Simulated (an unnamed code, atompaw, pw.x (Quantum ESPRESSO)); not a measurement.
From atom to crystal: PAW (atompaw) potential for cobalt (Co)

atompaw 4.2.0.5 input, output lines left out:

```
Co 27
LDA-PW scalarrelativistic loggrid 1500 logderivrange -7 5 301
4 4 3 0 0 0
4 0 1
4 1 1
3 2 7
0 0 0
c
c
c
v
c
v
v
v
2
1.90 1.50 1.85 1.25
y
-0.1
n
n
y
2.9
n
custom rrkj gramschmidtortho besselshape
bessel
1.85
1.90
1.25
1.90
1.90
1.90
```

Atomic tests: cutoffs needed: 55 Ry and 100 Ry (the cutoffs (Ry, on a coarse ladder) from which the occupation-weighted sum of valence levels, in a spherical-Bessel basis at the reference potential, stays within 10 and 1 mRy of its value at 400 Ry); ghost test: no extra level below or beside the all-electron valence levels (s, p, d, f tested) (spherical-Bessel basis up to 400 Ry, 20 bohr box); lowest eigenvalue of the overlap operator: 0.16 (s channel).

Crystal test: bcc Co in pw.x 7.5, no spin, 17³ k-points, Fermi–Dirac smearing 0.01 Ry, cutoffs 120/900 Ry. The lattice is a test structure that the element need not adopt, and mesh and smearing are coarse. Spin polarisation and strong correlation are left out, which matters for this element.

pw.x input:

```
&control
  calculation='scf', prefix='x', pseudo_dir='./', outdir='./tmp', tstress=.true., disk_io='none'
/
&system
  ibrav=0, nat=1, ntyp=1, ecutwfc=120, ecutrho=900, nbnd=15,
  occupations='smearing', smearing='fd', degauss=0.01
/
&electrons
  conv_thr=1e-09, mixing_beta=0.4, electron_maxstep=70
/
ATOMIC_SPECIES
Co 1.0 Co.UPF
CELL_PARAMETERS angstrom
  -1.35057132 1.35057132 1.35057132
  1.35057132 -1.35057132 1.35057132
  1.35057132 1.35057132 -1.35057132
ATOMIC_POSITIONS crystal
Co 0.0000 0.0000 0.0000
K_POINTS automatic
17 17 17 0 0 0
```

```bash
pw.x < Co.scf.in > Co.scf.out
```

Task: How does the run end?

Result: It converges; the pressure is 6.47 GPa against -0.30 GPa from all-electron LAPW. This is a poor potential for the solid. The log shows:

```
     iteration #  1     ecut=   120.00 Ry     beta= 0.40
     total energy              =    -300.11167255 Ry
     estimated scf accuracy    <       0.07754153 Ry
     iteration #  2     ecut=   120.00 Ry     beta= 0.40
     total energy              =    -300.13510544 Ry
     estimated scf accuracy    <       0.03562199 Ry
     iteration #  3     ecut=   120.00 Ry     beta= 0.40
     total energy              =    -300.13996991 Ry
     estimated scf accuracy    <       0.00012965 Ry
     iteration #  4     ecut=   120.00 Ry     beta= 0.40
     total energy              =    -300.13999582 Ry
     estimated scf accuracy    <       0.00000691 Ry
     iteration #  5     ecut=   120.00 Ry     beta= 0.40
     total energy              =    -300.13999577 Ry
     estimated scf accuracy    <       0.00000147 Ry
     iteration #  6     ecut=   120.00 Ry     beta= 0.40
     total energy              =    -300.13999597 Ry
     estimated scf accuracy    <       0.00000005 Ry
     iteration #  7     ecut=   120.00 Ry     beta= 0.40
     total energy              =    -300.13999597 Ry
     estimated scf accuracy    <          7.9E-09 Ry
     iteration #  8     ecut=   120.00 Ry     beta= 0.40
     total energy              =    -300.13999597 Ry
     estimated scf accuracy    <          1.2E-09 Ry
     iteration #  9     ecut=   120.00 Ry     beta= 0.40
     the Fermi energy is    19.3394 ev
!    total energy              =    -300.13999597 Ry
     estimated scf accuracy    <          8.3E-12 Ry
     smearing contrib. (-TS)   =      -0.01287150 Ry
     The total energy is F=E-TS. E is the sum of the following terms:
     one-electron contribution =     -81.80399548 Ry
     hartree contribution      =      55.19680864 Ry
     xc contribution           =     -26.90054562 Ry
     ewald contribution        =    -160.41539609 Ry
     one-center paw contrib.   =     -86.20399592 Ry
     convergence has been achieved in   9 iterations
          total   stress  (Ry/bohr**3)                   (kbar)     P=       64.69
     Message from routine punch:
     Nothing written, as per user request (disk_io='none')
```

Run time: one of the runs behind this, made with atompaw, took 8.1 s of wall time on one thread of AMD EPYC 7R43. The command was `atompaw < Co.input > Co.log`. The machine was shared with other jobs.
